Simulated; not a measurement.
Input and output of a single-point calculation on Al3BAs4 as one 8-atom ordering (I-42m) on the zincblende lattice (PBE0). Cell and atoms come from a relaxation with r2SCAN.

input.yaml:
```yaml
crystal:
  lattice:
    - [-2.7365924551, 2.7365924551, 5.4321687324]
    - [2.7365924551, -2.7365924551, 5.4321687324]
    - [2.7365924551, 2.7365924551, -5.4321687324]
  atoms:
    - { symbol: B, position: [0.0, 0.0, 0.0] }
    - { symbol: As, position: [0.3368458421, 0.3368458421, 0.4433804856] }
    - { symbol: Al, position: [0.75, 0.25, 0.5] }
    - { symbol: As, position: [0.1065346435, 0.6631541579, 0.0] }
    - { symbol: Al, position: [0.5, 0.5, 0.0] }
    - { symbol: As, position: [0.8934653565, 0.8934653565, 0.5566195144] }
    - { symbol: Al, position: [0.25, 0.75, 0.5] }
    - { symbol: As, position: [0.6631541579, 0.1065346435, 0.0] }
kpoints:
  mp_grid: { grid: [4, 4, 4] }
  band_path:
    path:
      - [0.0, 0.0, 0.0]
      - [0.0, 0.0, 0.5]
      - [0.25, 0.25, 0.25]
      - [0.0, 0.5, 0.0]
      - [0.5, 0.5, -0.5]
      - [0.3134473893, 0.6865526107, -0.3134473893]
      - [-0.3134473893, 0.3134473893, 0.3134473893]
      - [-0.1268947785, 0.1268947785, 0.5]
      - [0.5, 0.5, -0.1268947785]
    npoints: 1
hamiltonian:
  xc: pbe0
scf:
  occupations: { method: fixed }
  n_extra_bands: 6
output:
  forces: true
  stress: true
  eigenvalues: true
```

Command: `dft run input.yaml --threads 4 --pin off --max-ram 6451MiB --backend cpu --events-out ev --progress --plain --runs-dir out`.

Task: What wall time did it need on 4 threads of Arm Neoverse V2, with other jobs on the host, load about 0.4 per core, and what peak of host memory did it reach?

Result: About 2.2 min, with a peak of 2.8 GiB.

Output, abridged:
```
scf.n_extra_bands = 6 over 36 filled bands (N_el = 72.0): the run solves 42 bands
Functional definition: PBE0
Crystal: 8 atoms, lattice volume = 162.725 Å³
Basis set: ecut = 420 eV, 3139 PW (Γ)
Symmetry: 8 space group operations
Space group: I-42m (ITA 121)
k-points: 13 of 64 (time reversal used)
[warm-up without exact exchange]
SCF iter   1: HF=-21195.177700 eV  Δρ=1.67e-3  dr2=7.92e-3
SCF iter   2: HF=-21195.177437 eV  Δρ=7.09e-4  dr2=1.14e-3
SCF iter   3: HF=-21195.177405 eV  Δρ=3.82e-4  dr2=2.24e-4
SCF iter   4: HF=-21195.177525 eV  Δρ=1.84e-4  dr2=9.36e-5
SCF 1 stopped early in 4 iterations: F = -21195.177478 eV  dr2 = 9.36e-5
[exact exchange on]
SCF iter   1: HF=-21202.059295 eV  Δρ=4.66e-3  dr2=2.27e-2
preconditioner: auto → none  [insulator: Δε(μ)=2.276 eV  ℏωp=16.5 eV]
SCF iter   2: HF=-21202.033010 eV  Δρ=2.14e-3  dr2=5.38e-3
SCF iter   3: HF=-21202.032098 eV  Δρ=9.54e-4  dr2=3.49e-3
SCF iter   4: HF=-21202.059418 eV  Δρ=7.00e-4  dr2=6.07e-4
SCF iter   5: HF=-21202.059184 eV  Δρ=1.13e-4  dr2=1.83e-4
SCF iter   6: HF=-21202.060085 eV  Δρ=1.56e-4  dr2=5.23e-5
SCF iter   7: HF=-21202.060073 eV  Δρ=2.45e-5  dr2=8.78e-6
SCF 2 stopped early in 7 iterations: F = -21202.060071 eV  dr2 = 8.78e-6
hybrid outer 1: dexx = +3.372e-2 eV, tail = 2.39e-4 eV
SCF iter   1: HF=-21202.061162 eV  Δρ=5.61e-5  dr2=5.82e-6
SCF iter   2: HF=-21202.061165 eV  Δρ=1.27e-5  dr2=1.15e-6
SCF iter   3: HF=-21202.061170 eV  Δρ=1.48e-5  dr2=3.71e-7
SCF iter   4: HF=-21202.061170 eV  Δρ=4.79e-6  dr2=5.28e-8
SCF iter   5: HF=-21202.061170 eV  Δρ=2.46e-6  dr2=1.37e-8
SCF iter   6: HF=-21202.061170 eV  Δρ=2.94e-7  dr2=2.12e-9
SCF iter   7: HF=-21202.061170 eV  Δρ=4.57e-7  dr2=5.98e-10
SCF 3 converged in 7 iterations: F = -21202.061170 eV  dr2 = 5.98e-10
hybrid outer 2: dexx = +7.047e-6 eV, tail = 1.24e-7 eV, Δε = 2.74e-3 eV, ΔF = 1.14e-3 eV/Å
SCF iter   1: HF=-21202.061171 eV  Δρ=1.12e-6  dr2=1.58e-9
SCF iter   2: HF=-21202.061171 eV  Δρ=1.96e-7  dr2=1.68e-10
SCF 4 converged in 2 iterations: F = -21202.061171 eV  dr2 = 1.68e-10
hybrid outer 3: dexx = +7.441e-10 eV, tail = 4.03e-10 eV, Δε = 3.63e-5 eV, ΔF = 2.05e-5 eV/Å
Free energy (F): -21202.061171 eV
Fermi energy:    6.633278 eV
--- Forces (eV/Å), atoms counted from 1 ---
  atom   1  B       0.00000      0.00000      0.00000
  atom   2  As    -0.05962    -0.05962    -0.06382
  atom   3  Al      0.00000      0.00000      0.00000
  atom   4  As      0.05962    -0.05962      0.06382
  atom   5  Al      0.00000      0.00000      0.00000
  atom   6  As      0.05962      0.05962    -0.06382
  atom   7  Al      0.00000      0.00000      0.00000
  atom   8  As    -0.05962      0.05962      0.06382
--- Stress (GPa, compression-positive) ---
       -0.254743       0.000000       0.000000
        0.000000      -0.254743       0.000000
        0.000000       0.000000      -0.292998
  P = ⅓ Tr σ = -0.2675 GPa (-2.675 kbar)
```

The file bands.tsv (bands near the Fermi energy, numbered from 0, rounded):
```tsv
# k_distance	band_31	band_32	band_33	band_34	band_35	band_36	band_37	band_38	band_39
# fermi_ev = 6.633278
# [0, 0, 0] at k_distance = 0.000000
# [0, 0, 0.5] at k_distance = 0.811755
# [0.25, 0.25, 0.25] at k_distance = 1.100920
# [0, 0.5, 0] at k_distance = 1.674917
# [0.5, 0.5, -0.5] at k_distance = 2.317638
# [0.3134473893, 0.6865526107, -0.3134473893] at k_distance = 2.745960
# [-0.3134473893, 0.3134473893, 0.3134473893] at k_distance = 3.393534
# [-0.1268947785, 0.1268947785, 0.5] at k_distance = 3.821856
# [0.5, 0.5, -0.1268947785] at k_distance = 4.469430
# levels_relative_to = fermi_ev
0.000	-2.651	-2.651	-0.105	0.000	0.000	2.319	2.911	4.003	4.919
0.812	-1.473	-1.353	-1.061	-0.921	-0.783	2.752	3.821	4.230	5.092
1.101	-2.425	-1.430	-1.430	-1.052	-0.795	3.421	3.676	4.878	4.878
1.675	-2.415	-2.239	-2.158	-1.388	-1.174	4.248	4.640	5.034	5.117
2.318	-2.585	-1.953	-1.953	-1.425	-1.425	2.630	2.630	3.094	3.449
2.746	-3.107	-2.199	-2.101	-1.262	-0.915	2.993	4.335	4.713	5.096
3.394	-3.107	-2.199	-2.101	-1.262	-0.915	2.993	4.335	4.713	5.096
3.822	-1.699	-1.519	-1.484	-1.133	-0.928	3.093	4.227	4.808	5.288
4.469	-1.699	-1.519	-1.484	-1.133	-0.928	3.093	4.227	4.808	5.288
```
In order the rows are Γ, X, P, N, M, S, S₀, R, G.

The PBE0 gap is direct at Γ: 2.32 eV. The gap is the least over the mesh and the extra points. The mean stress, -0.3 GPa, is small, and the program warns that its thresholds are loose for a hybrid's stress. The largest force is 0.11 eV/Å.

No spin polarisation. The prototype was imposed, so other structures may be more stable.

Spin-orbit coupling is left out.

The meshes of the hybrids are coarse, so their gaps aren't converged to the digits shown.
